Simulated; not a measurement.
# YN: energy above given cell and pressure against volume ratio

Plane-wave density functional theory, PAW datasets, Gaussian smearing 0.05 eV: equation of state, the given cell scaled in volume with shape and atoms relaxed at each volume. The results are calculated, by an electronic-structure code.

The cell before it is scaled or strained (space group P6_3/mmc, No. 194):
```
CELL_PARAMETERS angstrom
3.35290 0.00000 0.00000
-1.67650 2.90370 0.00000
0.00000 0.00000 5.82660
ATOMIC_POSITIONS crystal
Y 0.33330 0.66670 0.25000
Y 0.66670 0.33330 0.75000
N 0.00000 0.00000 0.00000
N 0.00000 0.00000 0.50000
```

Settings of every row: paw set soft_2; functional PBEsol; spin treatment none; moment partition spheres; spin axis none; wave cutoff 420 eV; k mesh 10x10x6; symmetry use detected.

Atom hubbard u: 0 on all atoms.

Limits: the cell comes from a prototype or a list of computed structures and needn't be the stable phase.

```csv
row,volume ratio,V (Å³/atom),energy above given cell (meV per atom),pressure (GPa)
1,0.96,13.615,12.62,7.305
2,0.98,13.898,?,?
3,1,14.182,0,0.073
4,1.02,14.465,2.64,-3.028
5,1.04,14.749,10.53,-5.827
```

Question: what energy above given cell and pressure should row 2 give?

Worked fit of energy above given cell. Take u = (V_r/V)^(2/3) − 1 with V_r = 14.323 Å³ an atom, which is twice the finite (Eulerian) strain; such expansions in the strain, on which the Birch-Murnaghan equation of state is built, carry the rest volume and the bulk modulus. The shown rows have u = 0.03437, 0.00662, -0.00656, -0.01935. Least squares give energy above given cell = 0.631 − 201.62 × u + 16015.7 × u² meV per atom; a straight line predicts inner rows, each left out in turn, worse (root mean square 7.1 against 0.0056 meV per atom). All shown rows lie on it to the printed digit. Its lowest point lies at u = 0.0063, or V = 14.19 Å³ an atom, and the curvature there gives the bulk modulus with shape and atoms relaxed, B = (4/9)(1 + u)² E″(u)/V = 163 GPa. The withheld row has u = 0.02028, so the fit gives 0.631 − 201.62 × (0.02028) + 16015.7 × (0.02028)² = 3.13 meV per atom.

The calculation gave 3.09 meV per atom. The fit lies 0.04 meV per atom (1.3 % of the value, 0.32 % of the column's range) above it; its largest miss of a shown row is 0.00 meV per atom.

Worked fit of pressure. Take u = (V_r/V)^(2/3) − 1 with V_r = 14.323 Å³ an atom, which is twice the finite (Eulerian) strain; such expansions in the strain, on which the Birch-Murnaghan equation of state is built, carry the rest volume and the bulk modulus. The shown rows have u = 0.03437, 0.00662, -0.00656, -0.01935. Least squares give pressure = −1.5115 + 235.103 × u + 623.11 × u² GPa; a straight line predicts inner rows, each left out in turn, worse (root mean square 0.27 against 0.0022 GPa). The rows lie off it by 0.000, 0.001, -0.001, 0.000. The pressure vanishes at u = 0.0063, or V = 14.19 Å³ an atom, and there the bulk modulus with shape and atoms relaxed is B = −V dP/dV = (2/3)(1 + u) dP/du = 163 GPa. The withheld row has u = 0.02028, so the fit gives −1.5115 + 235.103 × (0.02028) + 623.11 × (0.02028)² = 3.513 GPa.

The calculation gave 3.505 GPa. The fit lies 0.008 GPa (0.061 % of the column's range) above it; its largest miss of a shown row is 0.001 GPa.

Wall times with 4 atoms in the input, where recorded: PBEsol single point, 3.1 s; PBEsol fixed-volume relaxation (4 runs), 4.3 to 4.6 s each. They ran on 4 threads (processor not recorded). The times give a sense of scale, and aren't a controlled comparison. The program was a development build.
